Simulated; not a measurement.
Cu2O: pressure and energy above lowest point against volume per atom

Equation of state of a cubic crystal from periodic Kohn-Sham density functional theory without spin; pressure corrected for the finite basis. The results are calculated, by a development build.

Cell of the first row (space group Fm-3m, No. 225):
```
cell vectors (Å)
   0.0000     2.5320     2.5320
   2.5320     0.0000     2.5320
   2.5320     2.5320     0.0000
atoms (fractions of the cell vectors)
Cu  0.25000  0.25000  0.25000
Cu  0.75000  0.75000  0.75000
O   0.00000  0.00000  0.00000
```

Settings of every row: formula Cu2O; structure type antifluorite; functional PBE; spin treatment none; k mesh 12x12x12; occupation method fermi-dirac; occupation width 0.061225619 eV; wave cutoff 700 eV; datasets hard PAW; density cutoff ratio 4.

Limits: a cubic model structure, not a phase known at ambient conditions; modest k-mesh, values are not fully converged in k; the SCF threshold is loose for a stress in some rows.

```csv
row,volume per atom (Å³),pressure (GPa),energy above lowest point (meV/atom)
1,10.822,8.493,17.25
2,11.053,5.33,7.36
3,11.283,2.511,1.77
4,11.513,-0.004,0
5,11.743,-2.246,1.65
6,11.974,?,?
7,12.204,-6.03,13.75
```

Question: what pressure and energy above lowest point should row 6 give?

Worked fit of pressure. Take u = (V_r/V)^(2/3) − 1 with V_r = 11.398 Å³ an atom, which is twice the finite (Eulerian) strain; such expansions in the strain, on which the Birch-Murnaghan equation of state is built, carry the rest volume and the bulk modulus. The shown rows have u = 0.03518, 0.0207, 0.00678, -0.00667, -0.01968, -0.04453. Least squares give pressure = 1.2191 + 186.928 × u + 554.47 × u² + 277 × u³ GPa; a parabola predicts inner rows, each left out in turn, worse (root mean square 0.0059 against 0.0026 GPa). The rows lie off it by -0.001, 0.001, -0.001, -0.001, 0.001, 0.000. The pressure vanishes at u = -0.0067, or V = 11.51 Å³ an atom, and there the bulk modulus at fixed shape and fractions is B = −V dP/dV = (2/3)(1 + u) dP/du = 119 GPa. The withheld row has u = -0.03233, so the fit gives 1.2191 + 186.928 × (-0.03233) + 554.47 × (-0.03233)² + 277 × (-0.03233)³ = -4.254 GPa.

The calculation gave -4.246 GPa. The fit lies 0.008 GPa (0.055 % of the column's range) below it; its largest miss of a shown row is 0.001 GPa.

Worked fit of energy above lowest point. Take u = (V_r/V)^(2/3) − 1 with V_r = 11.398 Å³ an atom, which is twice the finite (Eulerian) strain; such expansions in the strain, on which the Birch-Murnaghan equation of state is built, carry the rest volume and the bulk modulus. The shown rows have u = 0.03518, 0.0207, 0.00678, -0.00667, -0.01968, -0.04453. Least squares give energy above lowest point = 0.442 + 130.14 × u + 9774 × u² + 3133 × u³ meV/atom; a parabola predicts inner rows, each left out in turn, worse (root mean square 0.064 against 0.017 meV/atom). The rows lie off it by 0.00, 0.01, 0.00, -0.01, 0.01, 0.00. Its lowest point lies at u = -0.0067, or V = 11.51 Å³ an atom, and the curvature there gives the bulk modulus at fixed shape and fractions, B = (4/9)(1 + u)² E″(u)/V = 119 GPa. The withheld row has u = -0.03233, so the fit gives 0.442 + 130.14 × (-0.03233) + 9774 × (-0.03233)² + 3133 × (-0.03233)³ = 6.34 meV/atom.

The calculation gave 6.34 meV/atom. The fit meets it to the printed digit.
